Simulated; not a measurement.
Method: DFT PBE, scalar-relativistic, plane waves, PAW. Settings: cutoff 420 eV, Γ-centred meshes spaced at most about 0.3 Å⁻¹, and about 0.25 Å⁻¹ or finer for metals (2π included), Gaussian smearing. No spin polarisation in the final relaxations.

Temperature and zero-point effects are left out. All come from trial cells, and lower structures may exist.

Problem. These unrelaxed guesses for La3HfO are each relaxed within their symmetry. Order them by the energy at which they end, lowest first.
A.

```xyz
5
Lattice="4.9048 0.0000 0.0000 0.0000 3.5006 3.6020 0.0000 -3.5006 3.6020" Properties=species:S:1:pos:R:3 pbc="T T T"
La    2.4524   -1.8592    2.1438
La    2.4524    1.8592    2.1438
La    0.0000    0.0000    4.0335
Hf    2.4524    0.0000    3.6515
O     0.0000    0.0000    6.8079
```

B.

```xyz
5
Lattice="4.6178 0.0000 0.0000 0.0000 4.6178 0.0000 0.0000 0.0000 4.6178" Properties=species:S:1:pos:R:3 pbc="T T T"
La    2.3089    0.0000    0.0000
La    0.0000    2.3089    0.0000
La    0.0000    0.0000    2.3089
Hf    2.3089    2.3089    2.3089
O     0.0000    0.0000    0.0000
```

C.

```xyz
5
Lattice="6.0648 0.0000 0.0000 -3.0324 5.2522 0.0000 0.0000 0.0000 4.6931" Properties=species:S:1:pos:R:3 pbc="T T T"
La    3.0324    0.0000    2.3465
La   -1.5162    2.6261    2.3465
La    1.5162    2.6261    2.3465
Hf    0.0000    0.0000    0.0000
O     0.0000    0.0000    2.3465
```

Solution. B (ends in Pm-3m, antiperovskite type, 0 meV/atom), A (ends in Amm2, 0.34 eV/atom), C (ends in P6/mmm, 0.43 eV/atom).

These runs have no spin–orbit coupling, which can matter for Hf. A magnetic state wasn't ruled out in cells without spin, among them Pm-3m, Amm2, P6/mmm. Cells relaxed within their symmetry can be saddle points. Some structure types and database cells were kept out of the candidates from the start, so a known form may be missing.

Run times: 3 of the runs behind this (PBE cell relaxation; inputs of 5 atoms) took 2 to 12 min of wall time each, on one thread of AMD EPYC (Zen 3). Launch command: `dft run input.yaml --threads 1 --pin off --max-ram 2560MiB --backend cpu --events-out ev --progress --plain --runs-dir out`. The hosts were shared, so the times are rough. The program was a development build.
